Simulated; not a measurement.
Computed with DFT PBE, scalar-relativistic, plane waves, PAW. All cells share a 420 eV cutoff and Γ-centred k meshes spaced at most about 0.3 Å⁻¹ (about 0.25 or finer for metals, 2π included). No spin polarisation.

All energies are static (0 K, no zero-point motion).

Two relaxed structures of PbS:

A.

```cif
data_structure
_symmetry_space_group_name_H-M 'P6_3/mmc'
_symmetry_Int_Tables_number 194
_cell_length_a 4.1551
_cell_length_b 4.1551
_cell_length_c 7.3615
_cell_angle_alpha 90.000
_cell_angle_beta 90.000
_cell_angle_gamma 120.000
_cell_volume 110.07
loop_
_atom_site_label
_atom_site_type_symbol
_atom_site_symmetry_multiplicity
_atom_site_Wyckoff_symbol
_atom_site_fract_x
_atom_site_fract_y
_atom_site_fract_z
_atom_site_occupancy
Pb1 Pb 2 a 0.00000 0.00000 0.50000 1
S1 S 2 d 0.66667 0.33333 0.25000 1
```

B.

```cif
data_structure
_symmetry_space_group_name_H-M 'Fm-3m'
_symmetry_Int_Tables_number 225
_cell_length_a 6.0099
_cell_length_b 6.0099
_cell_length_c 6.0099
_cell_angle_alpha 90.000
_cell_angle_beta 90.000
_cell_angle_gamma 90.000
_cell_volume 217.07
loop_
_atom_site_label
_atom_site_type_symbol
_atom_site_symmetry_multiplicity
_atom_site_Wyckoff_symbol
_atom_site_fract_x
_atom_site_fract_y
_atom_site_fract_z
_atom_site_occupancy
Pb1 Pb 4 a 0.00000 0.00000 0.00000 1
S1 S 4 b 0.50000 0.00000 0.00000 1
```

Task: Which is lower in energy, and by how much?

Result: B is lower, by 60 meV/atom. A has the nickel arsenide type, space group P6_3/mmc (No. 194), 27.5 Å³/atom and no gap on its mesh; B has the rock salt type, space group Fm-3m (No. 225), 27.1 Å³/atom and a gap of 0.49 eV. Counting S atoms around Pb (those within 1.25 times the shortest such distance or 1.15 times the sum of covalent radii; the shortest distance is added where it is long for a bond), A and B both have Pb 6 from 3.0 Å. Origin: A, invented, matching a Materials Project cell; B, reached from a measured cell (COD), among other starts. Checks on A: imaginary modes on a 2×2×1 q mesh (to 66i cm⁻¹). Checks on B: no imaginary mode on a 2×2×1 q mesh.

Spin–orbit coupling, which can matter for Pb, is left out. Kohn–Sham gaps at this level usually fall short of measured ones. The missing spin–orbit coupling can work the other way here. The zero gap of P6_3/mmc may come from the functional, which often closes small gaps. Cells relaxed within their symmetry can be saddle points.
